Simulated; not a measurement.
Theory: DFT PBE, scalar-relativistic, plane waves, PAW. Settings: cutoff 420 eV, Γ-centred meshes spaced at most about 0.3 Å⁻¹, and about 0.25 Å⁻¹ or finer for metals (2π included), Gaussian smearing. No spin polarisation.

Temperature and zero-point effects are left out.

Compare these two cells of AlIn2Sb2As, each relaxed at this level.

A.

```cif
data_structure
_symmetry_space_group_name_H-M 'I4/mmm'
_symmetry_Int_Tables_number 139
_cell_length_a 4.1300
_cell_length_b 4.1300
_cell_length_c 22.1327
_cell_angle_alpha 90.000
_cell_angle_beta 90.000
_cell_angle_gamma 90.000
_cell_volume 377.52
loop_
_atom_site_label
_atom_site_type_symbol
_atom_site_symmetry_multiplicity
_atom_site_Wyckoff_symbol
_atom_site_fract_x
_atom_site_fract_y
_atom_site_fract_z
_atom_site_occupancy
Al1 Al 2 b 0.50000 0.50000 0.00000 1
In1 In 4 e 0.00000 0.00000 0.13001 1
Sb1 Sb 4 d 0.00000 0.50000 0.25000 1
As1 As 2 a 0.00000 0.00000 0.00000 1
```

B.

```cif
data_structure
_symmetry_space_group_name_H-M 'Cmmm'
_symmetry_Int_Tables_number 65
_cell_length_a 5.4841
_cell_length_b 15.9847
_cell_length_c 4.1144
_cell_angle_alpha 90.000
_cell_angle_beta 90.000
_cell_angle_gamma 90.000
_cell_volume 360.68
loop_
_atom_site_label
_atom_site_type_symbol
_atom_site_symmetry_multiplicity
_atom_site_Wyckoff_symbol
_atom_site_fract_x
_atom_site_fract_y
_atom_site_fract_z
_atom_site_occupancy
Al1 Al 2 a 0.00000 0.00000 0.00000 1
In1 In 4 f 0.75000 0.25000 0.50000 1
Sb1 Sb 4 i 0.00000 0.37667 0.00000 1
As1 As 2 c 0.50000 0.00000 0.50000 1
```

Question: Which would you expect to be lower, and how large is the difference?

Answer: A is lower, by 51 meV/atom. A has space group I4/mmm (No. 139), 31.5 Å³/atom and no gap on its mesh; B has space group Cmmm (No. 65), 30.1 Å³/atom and no gap. The shortest distance is 2.88 Å (In–As) in A and 2.74 Å (In–In) in B. A holds Sb–Sb nets (shortest 2.92 Å); in B the shortest Sb–Sb distance is 3.94 Å. The lower one is the more open, so pressure narrows the difference. Even the lower one lies +0.30 eV/atom against the reference forms of the elements (uncorrected), so neither is stable at this level. In A, around Al lie 4 As at 2.92 Å; around In lie 1 As at 2.88 Å and 4 Sb at 3.36 Å; Sb is surrounded by 4 Sb at 2.92 Å and 4 In at 3.36 Å; around As lie 2 In at 2.88 Å and 4 Al at 2.92 Å. In B, Al has 4 Sb at 3.38 Å and 4 As at 3.43 Å; In is surrounded by 2 In at 2.74 Å and 4 Sb at 3.20 Å; Sb has 2 As at 2.85 Å, 4 In at 3.20 Å and 2 Al at 3.38 Å; As is surrounded by 4 Sb at 2.85 Å and 4 Al at 3.43 Å. Both come from invented guesses. The lowest form computed isn't among them: it has space group P6/mmm (No. 191), 25.2 Å³/atom and lies 196 meV/atom below the best shown.

Spin–orbit coupling, which can matter for Sb, is left out. Cells relaxed within their symmetry can be saddle points. Some structure types and database cells were kept out of the candidates from the start, so a known form may be missing.
